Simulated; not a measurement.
# CuPt: a trial structure relaxed

Aim: relax CuPt from this start, tungsten carbide type (P-6m2, No. 187), and see where it ends.

Computed with an electronic-structure code (DFT PBE, scalar-relativistic, plane waves, PAW, unless a step's input says otherwise).

**1. The structure to begin with**

Symmetry: P-6m2, No. 187, hexagonal system. The conventional cell has a = 3.105 Å, b = 3.105 Å, c = 3.028 Å, α = 90.00°, β = 90.00°, γ = 120.00°. Cu (site symmetry -6m2) has 6 Pt at 2.35 Å as nearest neighbours. Pt (site symmetry -6m2) is surrounded by 6 Cu at 2.35 Å.

Structure file:

```cif
data_structure
_symmetry_space_group_name_H-M 'P-6m2'
_symmetry_Int_Tables_number 187
_cell_length_a 3.1048
_cell_length_b 3.1048
_cell_length_c 3.0282
_cell_angle_alpha 90.000
_cell_angle_beta 90.000
_cell_angle_gamma 120.000
_cell_volume 25.28
loop_
_atom_site_label
_atom_site_type_symbol
_atom_site_symmetry_multiplicity
_atom_site_Wyckoff_symbol
_atom_site_fract_x
_atom_site_fract_y
_atom_site_fract_z
_atom_site_occupancy
Cu1 Cu 1 a 0.00000 0.00000 0.00000 1
Pt1 Pt 1 f 0.66667 0.33333 0.50000 1
```

This is candidate A: tungsten carbide type (P-6m2, No. 187).

**2. Quick check of gap, pressure and forces (candidate A)**

Input file input.yaml:

```yaml
crystal:
  lattice:
    - [3.1047639977, 0.0, 0.0]
    - [-1.5523819989, 2.6888044948, 0.0]
    - [0.0, 0.0, 3.0282272026]
  atoms:
    - { symbol: Cu, position: [0.0, 0.0, 0.0] }
    - { symbol: Pt, position: [0.6666666667, 0.3333333333, 0.5] }
basis:
  ecutwfc: 420
kpoints:
  mp_grid: { grid: [6, 6, 6] }
hamiltonian:
  xc: pbe
scf:
  occupations: { method: gaussian, width: 0.1 }
  lower_state_search: "off"
output:
  forces: true
  stress: true
  eigenvalues: true
```

Started as:

```console
> dft run input.yaml --threads 1 --pin off --max-ram 2560MiB --backend cpu --events-out ev --progress --plain --runs-dir out
```

What it wrote (excerpt; [...] marks lines left out):

```text
[...]
SCF converged after 6 iterations
Free energy (F): -19146.647402 eV
[...]
E sigma→0 (E₀):  -19146.645404 eV
Entropy (-TS):   -0.003996 eV (-1.998 meV/atom)
Fermi energy:    22.112851 eV
[...]
--- Forces (eV/Å), atoms counted from 1 ---
  atom   1  Cu    -0.00000000    -0.00000000     0.00000000
  atom   2  Pt     0.00000000     0.00000000     0.00000000
[...]
--- Stress (GPa, compression-positive) ---
       47.265359       0.000000       0.000000
        0.000000      47.265359       0.000000
        0.000000       0.000000      72.917564
  P = ⅓ Tr σ = 55.8161 GPa (558.161 kbar)
--- Band table (eV; the first three rows and the last of 28) ---
  k-point 0: bands = ["-90.7002", "-76.2295", "-48.1375", "-48.0675", "-48.0675", "-30.5418", "-30.4639", "-30.4639", "11.7779", "15.2875", "17.9812", "17.9812", "18.0087", "18.0087", "19.0876", "19.0876", "20.4217", "21.4435", "21.4435", "29.1755", "34.7198", "35.4155", "35.4155"]
[...]
```

Run time: 2 s. Hardware: 1 thread of Arm Neoverse V1, shared host; peak memory 0.29 GiB.

Read-out: pressure 55.8 GPa, largest force 0.00 eV/Å, gap on this mesh none (metal). Stress or forces are large, so a loose relaxation on a coarse mesh comes first.

**3. Rough relaxation on the coarse mesh (candidate A)**

Edit input.yaml of step 2 so:

```diff
@@ -21 +21,6 @@
   eigenvalues: true
+relax:
+  adjacent_minimum: "off"
+  f_tol: 0.04
+  max_steps: 70
+  cell: { stress_tol: 0.4 }
```

Started as:

```console
> dft run input.yaml --threads 1 --pin off --max-ram 2560MiB --backend cpu --events-out ev --progress --plain --runs-dir out
```

What it wrote:

```text
Warning: RAYON_NUM_THREADS=1 ignored (pool sized by the plan → 1); use --threads N
Engine: dft, aarch64-unknown-linux-gnu
Pseudopotentials: kind: paw
Pseudopotential: Cu, paw, valence charge 19, recommended cutoff 420 eV (normal), Cu.paw
Pseudopotential: Pt, paw, valence charge 18, recommended cutoff 420 eV (normal), Pt.paw
Functional definition: PBE
  parameter kappa = 0.804
  parameter beta = 0.06672455060314922
  exchange = pbe_x(kappa = kappa, mu = beta*pi^2/3)
  correlation = pbe_c(beta = beta)
Crystal: 2 atoms, lattice volume = 25.280 Å³
Basis set: ecut = 420 eV, 515 PW (Γ), exchange–correlation on 48×48×48 points (8 copies of the dense FFT grid, shifted against one another)
Bands: 23, of which v1, the nominal top of the filled ones, is band 19 counted from 1 (18 counted from 0)
Symmetry: 12 space group operations
Space group: P-6m2 (ITA 187), of the structure as read, at distance tolerance 2.9e-5 Å
k-points: 28 of 216 (time reversal used)
Non-local potential: Cu, projectors of the file, l = 0: 3, l = 1: 2, l = 2: 3, l = 3: 1
Non-local potential: Pt, projectors of the file, l = 0: 3, l = 1: 2, l = 2: 2, l = 3: 1
PAW form: soft (Blöchl's): semilocal exchange-correlation on the pseudo side does not see the compensation charge
PAW one-centre angular grid: Cu, 590 points (default); XC on 64 Gauss nodes
PAW one-centre angular grid: Pt, 590 points (default); XC on 64 Gauss nodes
Initial density: superposition of atomic densities (neutral atoms: chi_scale 0, normalization atom), corrected by the library's trained network
Initial wavefunctions: pseudopotential atomic-orbital guess
Functional: x = pbe(κ = 0.804, μ = 0.2195149727645171), c = pbe(β = 0.06672455060314922)
SCF iter   1: F=—  HF=-19146.647113 eV  |F-HF|=—  |Δ(HF+E_count)|=         —  Δρ=6.97e-3  dr2=7.85e-3  ethr=1.77e-3  ⟨swp⟩=5.0  Hψ=2457  notcnv=0
preconditioner: auto → none  [insulator: Δε(μ)=0.137 eV  Ē_g=11.424 eV  σ=0.100 eV  W_gap=0.61  n_scr=8 (ndim 8)  ℏωp=33.8 eV  f_vac=0.000  D(μ)=0.81/eV (n_scr^D=8)  ε∞_Penn≈9.8]
SCF iter   2: F=—  HF=-19146.647175 eV  |F-HF|=—  |Δ(HF+E_count)|=   6.19e-5  Δρ=2.87e-3  dr2=7.43e-4  ethr=2.12e-5  ⟨swp⟩=2.2  Hψ=1233  notcnv=0
SCF iter   3: F=—  HF=-19146.647372 eV  |F-HF|=—  |Δ(HF+E_count)|=   1.98e-4  Δρ=1.13e-3  dr2=1.02e-4  ethr=2.01e-6  ⟨swp⟩=2.3  Hψ=958  notcnv=0
SCF iter   4: F=—  HF=-19146.647401 eV  |F-HF|=—  |Δ(HF+E_count)|=   2.86e-5  Δρ=1.78e-4  dr2=3.95e-6  ethr=2.75e-7  ⟨swp⟩=2.0  Hψ=900  notcnv=0
SCF iter   5: F=—  HF=-19146.647402 eV  |F-HF|=—  |Δ(HF+E_count)|=   7.53e-7  Δρ=4.32e-5  dr2=2.82e-7  ethr=1.07e-8  ⟨swp⟩=2.0  Hψ=1104  notcnv=0
SCF iter   6: F=-19146.647402 eV  HF=-19146.647402 eV  |F-HF|=1.04e-9  |Δ(HF+E_count)|=   5.03e-8  Δρ=4.10e-6  dr2=2.02e-9  ethr=2.70e-10  ⟨swp⟩=4.7  Hψ=2284  notcnv=0
SCF 1 converged in 6 iterations: F = -19146.647402 eV  dr2 = 2.02e-9
relax step   1: F+E_penalty+E_count = -19146.64740162 eV  Δ(F+E_penalty+E_count) = +0.000e0 eV  max|allowed force component| = 1.850e-16 eV/Å  Δτ_max = 0.0000 Å  P = +55.816 GPa  Ω = 25.280 Å³  (6 SCF iters, dr2 threshold 1.00e-7 eV, accepted)
Crystal: 2 atoms, lattice volume = 28.213 Å³
Basis set: ecut = 420 eV, 551 PW (Γ), exchange–correlation on 48×48×48 points (8 copies of the dense FFT grid, shifted against one another)
Initial density: handed on by an earlier stage of this run
Initial wavefunctions: those handed on with the density
iter 1 solved again at ethr=9.45e-5 eV; its pass at ethr=3.10e-3 eV (dr2=3.50e-2 eV) is discarded
SCF iter   1: F=—  HF=-19147.351414 eV  |F-HF|=—  |Δ(HF+E_count)|=         —  Δρ=1.40e-2  dr2=3.53e-2  ethr=9.45e-5  ⟨swp⟩=1.3  Hψ=3793  notcnv=0
preconditioner: auto → none  [insulator: Δε(μ)=0.128 eV  Ē_g=10.453 eV  σ=0.100 eV  W_gap=0.61  n_scr=8 (ndim 8)  ℏωp=32.0 eV  f_vac=0.000  D(μ)=1.13/eV (n_scr^D=8)  ε∞_Penn≈10.4]
SCF iter   2: F=—  HF=-19147.344865 eV  |F-HF|=—  |Δ(HF+E_count)|=   6.55e-3  Δρ=3.16e-3  dr2=1.29e-3  ethr=9.45e-5  ⟨swp⟩=2.4  Hψ=873  notcnv=0
SCF iter   3: F=—  HF=-19147.344476 eV  |F-HF|=—  |Δ(HF+E_count)|=   3.89e-4  Δρ=1.34e-3  dr2=2.65e-4  ethr=3.50e-6  ⟨swp⟩=2.0  Hψ=936  notcnv=0
SCF iter   4: F=—  HF=-19147.344501 eV  |F-HF|=—  |Δ(HF+E_count)|=   2.52e-5  Δρ=3.62e-4  dr2=1.92e-5  ethr=7.17e-7  ⟨swp⟩=2.0  Hψ=897  notcnv=0
SCF iter   5: F=—  HF=-19147.344507 eV  |F-HF|=—  |Δ(HF+E_count)|=   6.06e-6  Δρ=8.20e-5  dr2=1.47e-6  ethr=5.18e-8  ⟨swp⟩=2.4  Hψ=1084  notcnv=0
SCF iter   6: F=-19147.344507 eV  HF=-19147.344507 eV  |F-HF|=8.35e-9  |Δ(HF+E_count)|=   2.94e-7  Δρ=9.07e-6  dr2=1.22e-8  ethr=5.41e-10  ⟨swp⟩=5.9  Hψ=2944  notcnv=0
SCF 2 converged in 6 iterations: F = -19147.344507 eV  dr2 = 1.22e-8
relax step   2: F+E_penalty+E_count = -19147.34450707 eV  Δ(F+E_penalty+E_count) = -6.971e-1 eV  max|allowed force component| = 4.626e-17 eV/Å  Δτ_max = 0.0000 Å  P = +19.672 GPa  Ω = 28.213 Å³  energy of the carried Pulay correction = -2.370e-3 eV  (6 SCF iters, dr2 threshold 2.00e-7 eV, accepted)
Crystal: 2 atoms, lattice volume = 29.666 Å³
Basis set: ecut = 420 eV, 575 PW (Γ), exchange–correlation on 48×48×48 points (8 copies of the dense FFT grid, shifted against one another)
iter 1 solved again at ethr=2.49e-5 eV; its pass at ethr=3.10e-3 eV (dr2=9.20e-3 eV) is discarded
SCF iter   1: F=—  HF=-19147.542394 eV  |F-HF|=—  |Δ(HF+E_count)|=         —  Δρ=7.52e-3  dr2=9.21e-3  ethr=2.49e-5  ⟨swp⟩=1.2  Hψ=3892  notcnv=0
preconditioner: auto → none  [insulator: Δε(μ)=0.118 eV  Ē_g=9.993 eV  σ=0.100 eV  W_gap=0.59  n_scr=8 (ndim 8)  ℏωp=31.2 eV  f_vac=0.000  D(μ)=1.77/eV (n_scr^D=20)  ε∞_Penn≈10.8]
SCF iter   2: F=—  HF=-19147.540527 eV  |F-HF|=—  |Δ(HF+E_count)|=   1.87e-3  Δρ=2.41e-3  dr2=6.79e-4  ethr=2.49e-5  ⟨swp⟩=2.4  Hψ=932  notcnv=0
SCF iter   3: F=—  HF=-19147.540373 eV  |F-HF|=—  |Δ(HF+E_count)|=   1.54e-4  Δρ=7.93e-4  dr2=8.50e-5  ethr=1.84e-6  ⟨swp⟩=2.1  Hψ=902  notcnv=0
SCF iter   4: F=—  HF=-19147.540372 eV  |F-HF|=—  |Δ(HF+E_count)|=   1.31e-6  Δρ=1.72e-4  dr2=3.72e-6  ethr=2.30e-7  ⟨swp⟩=2.0  Hψ=897  notcnv=0
iter 5 did not close the SCF: its close was put off for the readings that it lacked (scf_convergence_deferred on its scf_iter line)
SCF iter   5: F=-19147.540373 eV  HF=-19147.540373 eV  |F-HF|=8.93e-9  |Δ(HF+E_count)|=   9.39e-7  Δρ=2.83e-5  dr2=1.17e-7  ethr=1.00e-8  ⟨swp⟩=2.2  Hψ=964  notcnv=0
SCF iter   6: F=-19147.540373 eV  HF=-19147.540373 eV  |F-HF|=6.26e-10  |Δ(HF+E_count)|=   1.91e-8  Δρ=2.45e-6  dr2=1.02e-9  ethr=3.17e-10  ⟨swp⟩=3.0  Hψ=2694  notcnv=0
SCF 3 converged in 6 iterations: F = -19147.540373 eV  dr2 = 1.02e-9
relax step   3: F+E_penalty+E_count = -19147.54037275 eV  Δ(F+E_penalty+E_count) = -1.959e-1 eV  max|allowed force component| = 9.252e-18 eV/Å  Δτ_max = 0.0000 Å  P = +6.449 GPa  Ω = 29.666 Å³  energy of the carried Pulay correction = -3.497e-3 eV  (6 SCF iters, dr2 threshold 2.00e-7 eV, accepted)
[... from here on, the SCF cycles and remarks between the steps are left out ...]
relax step   4: F+E_penalty+E_count = -19147.65353404 eV  Δ(F+E_penalty+E_count) = -1.132e-1 eV  max|allowed force component| = 4.163e-17 eV/Å  Δτ_max = 0.0000 Å  P = +0.080 GPa  Ω = 30.178 Å³  energy of the carried Pulay correction = -3.941e-3 eV  (6 SCF iters, dr2 threshold 2.00e-7 eV, accepted)
relax step   5: F+E_penalty+E_count = -19147.78506802 eV  Δ(F+E_penalty+E_count) = -1.315e-1 eV  max|allowed force component| = 2.544e-17 eV/Å  Δτ_max = 0.0000 Å  P = -3.328 GPa  Ω = 29.918 Å³  energy of the carried Pulay correction = -3.851e-3 eV  (6 SCF iters, dr2 threshold 2.00e-7 eV, accepted)
relax step   6: F+E_penalty+E_count = -19147.91359408 eV  Δ(F+E_penalty+E_count) = -1.285e-1 eV  max|allowed force component| = 4.626e-18 eV/Å  Δτ_max = 0.0000 Å  P = -6.240 GPa  Ω = 29.271 Å³  energy of the carried Pulay correction = -3.488e-3 eV  (6 SCF iters, dr2 threshold 2.00e-7 eV, accepted)
relax step   7: F+E_penalty+E_count = -19148.01718733 eV  Δ(F+E_penalty+E_count) = -1.036e-1 eV  max|allowed force component| = 6.014e-17 eV/Å  Δτ_max = 0.0000 Å  P = -4.228 GPa  Ω = 27.540 Å³  energy of the carried Pulay correction = -2.307e-3 eV  (6 SCF iters, dr2 threshold 2.00e-7 eV, accepted)
relax step   8: F+E_penalty+E_count = -19148.01844344 eV  Δ(F+E_penalty+E_count) = -1.256e-3 eV  max|allowed force component| = 2.313e-17 eV/Å  Δτ_max = 0.0000 Å  P = +3.810 GPa  Ω = 26.847 Å³  energy of the carried Pulay correction = -1.749e-3 eV  (6 SCF iters, dr2 threshold 2.00e-7 eV, accepted)
relax step   9: F+E_penalty+E_count = -19148.02345675 eV  Δ(F+E_penalty+E_count) = -5.013e-3 eV  max|allowed force component| = 2.776e-17 eV/Å  Δτ_max = 0.0000 Å  P = +0.003 GPa  Ω = 27.001 Å³  energy of the carried Pulay correction = -1.891e-3 eV  (6 SCF iters, dr2 threshold 2.00e-7 eV, accepted)
relax step  10: F+E_penalty+E_count = -19148.26818552 eV  Δ(F+E_penalty+E_count) = -2.447e-1 eV  max|allowed force component| = 5.089e-17 eV/Å  Δτ_max = 0.0000 Å  P = +11.176 GPa  Ω = 27.001 Å³  stress off target by 3.06e1 GPa  SCF on the basis re-selected at this cell (its energy is not comparable with the rows above)  (7 SCF iters)
relax step  11: F+E_penalty+E_count = -19148.41509708 eV  Δ(F+E_penalty+E_count) = -1.469e-1 eV  max|allowed force component| = 1.850e-17 eV/Å  Δτ_max = 0.0000 Å  P = +10.264 GPa  Ω = 26.877 Å³  energy of the carried Pulay correction = +3.656e-5 eV  (6 SCF iters, dr2 threshold 2.00e-7 eV, accepted)
relax step  12: F+E_penalty+E_count = -19148.50353248 eV  Δ(F+E_penalty+E_count) = -8.844e-2 eV  max|allowed force component| = 2.776e-17 eV/Å  Δτ_max = 0.0000 Å  P = +2.095 GPa  Ω = 27.817 Å³  energy of the carried Pulay correction = -6.953e-4 eV  (6 SCF iters, dr2 threshold 2.00e-7 eV, accepted)
relax step  13: F+E_penalty+E_count = -19148.51760128 eV  Δ(F+E_penalty+E_count) = -1.407e-2 eV  max|allowed force component| = 9.252e-17 eV/Å  Δτ_max = 0.0000 Å  P = +2.089 GPa  Ω = 27.819 Å³  energy of the carried Pulay correction = -7.308e-4 eV  (6 SCF iters, dr2 threshold 2.00e-7 eV, accepted)
relax step  14: F+E_penalty+E_count = -19148.51959173 eV  Δ(F+E_penalty+E_count) = -1.990e-3 eV  max|allowed force component| = 6.476e-17 eV/Å  Δτ_max = 0.0000 Å  P = -0.239 GPa  Ω = 28.139 Å³  energy of the carried Pulay correction = -9.983e-4 eV  (6 SCF iters, dr2 threshold 2.00e-7 eV, accepted)
Basis set: ecut = 420 eV, 561 PW (Γ), exchange–correlation on 40×40×60 points (8 copies of the dense FFT grid, shifted against one another)
iter 1 solved again at ethr=6.24e-8 eV; its pass at ethr=3.10e-3 eV (dr2=2.31e-5 eV) is discarded
SCF iter   1: F=—  HF=-19148.519743 eV  |F-HF|=—  |Δ(HF+E_count)|=         —  Δρ=1.79e-3  dr2=2.25e-5  ethr=6.24e-8  ⟨swp⟩=3.0  Hψ=4277  notcnv=0
preconditioner: auto → none  [insulator: Δε(μ)=0.251 eV  Ē_g=10.378 eV  σ=0.100 eV  W_gap=0.61  n_scr=8 (ndim 8)  ℏωp=32.1 eV  f_vac=0.000  D(μ)=0.22/eV (n_scr^D=0)  ε∞_Penn≈10.6]
SCF iter   2: F=—  HF=-19148.521007 eV  |F-HF|=—  |Δ(HF+E_count)|=   1.26e-3  Δρ=9.07e-4  dr2=7.93e-6  ethr=6.09e-8  ⟨swp⟩=2.4  Hψ=934  notcnv=0
SCF iter   3: F=—  HF=-19148.521463 eV  |F-HF|=—  |Δ(HF+E_count)|=   4.56e-4  Δρ=1.54e-4  dr2=2.01e-6  ethr=2.14e-8  ⟨swp⟩=2.0  Hψ=902  notcnv=0
SCF iter   4: F=—  HF=-19148.521465 eV  |F-HF|=—  |Δ(HF+E_count)|=   1.49e-6  Δρ=1.56e-5  dr2=1.04e-8  ethr=5.45e-9  ⟨swp⟩=2.1  Hψ=987  notcnv=0
iter 5 did not close the SCF: its close was put off for the readings that it lacked (scf_convergence_deferred on its scf_iter line)
SCF iter   5: F=-19148.521465 eV  HF=-19148.521465 eV  |F-HF|=2.72e-9  |Δ(HF+E_count)|=   1.11e-7  Δρ=2.98e-6  dr2=6.35e-10  ethr=2.80e-11  ⟨swp⟩=2.0  Hψ=1037  notcnv=0
SCF iter   6: F=-19148.521465 eV  HF=-19148.521465 eV  |F-HF|=7.28e-11  |Δ(HF+E_count)|=   2.95e-9  Δρ=4.95e-7  dr2=1.17e-11  ethr=1.72e-12  ⟨swp⟩=3.0  Hψ=2077  notcnv=0
SCF 15 converged in 6 iterations: F = -19148.521465 eV  dr2 = 1.17e-11
relax step  15: F+E_penalty+E_count = -19148.52146475 eV  Δ(F+E_penalty+E_count) = -1.873e-3 eV  max|allowed force component| = 6.476e-17 eV/Å  Δτ_max = 0.0000 Å  P = -0.130 GPa  Ω = 28.139 Å³  stress off target by 3.07e-1 GPa  SCF on the basis re-selected at this cell (its energy is not comparable with the rows above)  (6 SCF iters)
basis re-selected at this cell: Δ(F+E_penalty+E_count) = -1.873e-3 eV, ΔP = +0.109 GPa vs the last step (what re-selecting the basis moved, of the pressure what is left beyond the Pulay correction that the steps carried, after the strain that the cell walked since its last selection, with what the two solves' SCF thresholds leave and, on support functions, any second-order correction that the steps lacked; it is no measure of the basis error at this ecutwfc). The dense FFT grid was sized anew with the basis: this SCF ran on 20×20×30 points, the steps before it on 20×20×27, so part of this shift can come from that change (see relax.cell in the input reference). This SCF's stress stands 3.07e-1 GPa from its target on what of the cell is left free (relax.cell.stress_tol is 4.00e-1 GPa) and its largest allowed force component is 6.48e-17 eV/Å (relax.f_tol is 4.00e-2 eV/Å): within both
SCF converged after 6 iterations
Free energy (F): -19148.521465 eV
Harris-Foulkes:  -19148.521465 eV  (|F-HF|=7.28e-11)
Internal energy: -19148.520356 eV  (E = F + TS)
E sigma→0 (E₀):  -19148.520911 eV
Entropy (-TS):   -0.001108 eV (-0.554 meV/atom)
Fermi energy:    19.044523 eV
--- Per-component energies (eV) ---
  E_band       = -502.879297
  E_kinetic    = 937.618918
  E_local      = -5754.328751  (includes V_loc(G=0)·N_el)
  E_nonlocal   = 593.764954
  E_hartree    = 2442.583463
  E_xc         = -350.890897
  E_vxc        = -417.794116  (∫ρ·V_xc dr)
  E_paw        = -11120.601809  (= ΣΔE_a)
  E_vpaw       = -747.307852  (= ΣTr[D̂ρ^β])
  E_aug_tail   = 0.000480  (compensation charges beyond the density's cutoff)
  E_ewald      = -5896.666714
  E_smearing   = -0.001108  (= −TS)
  E_closure    = -0.000000  (closes the sum)
  Σ components = -19148.521465   (vs F -19148.521465, Δ=0.00e0)
--- Forces (eV/Å), atoms counted from 1 ---
  atom   1  Cu    -0.00000000    -0.00000000     0.00000000
  atom   2  Pt     0.00000000     0.00000000     0.00000000
  max |Σ_I F_I| component: 1.85e-17 eV/Å
--- Stress (GPa, compression-positive) ---
       -0.306726       0.000000       0.000000
        0.000000      -0.306726       0.000000
        0.000000       0.000000       0.224232
  P = ⅓ Tr σ = -0.1297 GPa (-1.297 kbar)
--- Band table (eV; the first three rows and the last of 28) ---
  k-point 0: bands = ["-92.8653", "-78.9780", "-50.2639", "-50.2240", "-50.2240", "-33.1206", "-33.0501", "-33.0501", "9.7997", "13.2050", "15.9790", "15.9790", "16.6361", "16.8838", "16.8838", "17.0321", "17.0321", "18.6481", "18.6481", "19.0642", "24.6515", "34.9238", "38.4723"]
  k-point 1: bands = ["-92.8653", "-78.9780", "-50.2639", "-50.2240", "-50.2240", "-33.1212", "-33.0501", "-33.0501", "10.0388", "13.2006", "15.9189", "15.9189", "16.5609", "16.7998", "16.7998", "17.1960", "17.1960", "17.9881", "18.6391", "18.6391", "26.1821", "34.8837", "37.8478"]
  k-point 2: bands = ["-92.8653", "-78.9780", "-50.2637", "-50.2240", "-50.2240", "-33.1223", "-33.0501", "-33.0501", "10.6595", "13.0999", "15.8309", "15.8309", "16.1172", "16.6660", "16.6660", "16.7123", "17.4870", "17.4870", "18.5908", "18.5908", "29.1077", "34.8390", "36.0044"]
  k-point 27: bands = ["-92.8617", "-78.9485", "-50.2592", "-50.2491", "-50.2488", "-33.3375", "-33.3362", "-33.0618", "14.5029", "14.9328", "15.3788", "15.3823", "15.5009", "16.5259", "17.0933", "17.2122", "17.9786", "18.6821", "22.8700", "25.0939", "25.5138", "25.8292", "26.6598"]
--- Relaxed structure (13 steps of the walk, 13 accepted, 2 SCFs on fresh bases) ---
  F+E_penalty+E_count = -19148.52146475 eV   max|allowed force component| = 6.476e-17 eV/Å   (the final SCF, on the basis selected at the relaxed cell)
  cell:  # Å, volume = 28.1387 Å³
    - [2.742366656347549, 2.549803041101116e-11, 0.0]
    - [-1.3711833281958563, 2.3749591908756176, 0.0]
    - [0.0, 0.0, 4.320384798990951]
  atoms:
    - { symbol: Cu, position: [-2.7755575615628907e-17, 1.800243913716625e-32, 0.0] }
    - { symbol: Pt, position: [0.6666666666666667, 0.33333333333333337, 0.49999999999999994] }
```

It took 37 s on 1 thread of Arm Neoverse V1, shared host; peak memory 0.31 GiB.

The steps of the relaxation:

```csv
step,energy from step 1 (eV/cell),largest force component (eV/Å),pressure (GPa),volume (Å³)
1,0.0000,0.0000,55.82,25.28
2,-0.6971,0.0000,19.67,28.21
3,-0.8930,0.0000,6.45,29.67
4,-1.0061,0.0000,0.08,30.18
5,-1.1377,0.0000,-3.33,29.92
6,-1.2662,0.0000,-6.24,29.27
7,-1.3698,0.0000,-4.23,27.54
8,-1.3710,0.0000,3.81,26.85
9,-1.3761,0.0000,0.00,27.00
10,-1.6208,0.0000,11.18,27.00
11,-1.7677,0.0000,10.26,26.88
12,-1.8561,0.0000,2.09,27.82
13,-1.8702,0.0000,2.09,27.82
14,-1.8722,0.0000,-0.24,28.14
15,-1.8741,0.0000,-0.13,28.14
```

Step 1 is the start. Steps 10, 15 each repeat the geometry before them on a plane-wave basis chosen anew, so the energy can jump there without any move.

|  | before | after | change |
| --- | --- | --- | --- |
| a (Å) | 3.105 | 2.742 | -11.7 % |
| b (Å) | 3.105 | 2.742 | -11.7 % |
| c (Å) | 3.028 | 4.320 | +42.7 % |
| volume (Å³/atom) | 12.64 | 14.07 | +11.3 % |
| shortest distance (Å) | 2.346 | 2.678 | +14.1 % |
| space group (0.01 Å) | P-6m2 | P-6m2 | same |

Forces and stress were held to the start's 12 operations: a distortion of lower symmetry was not tested.

(Part 1 of 2 ends here.)
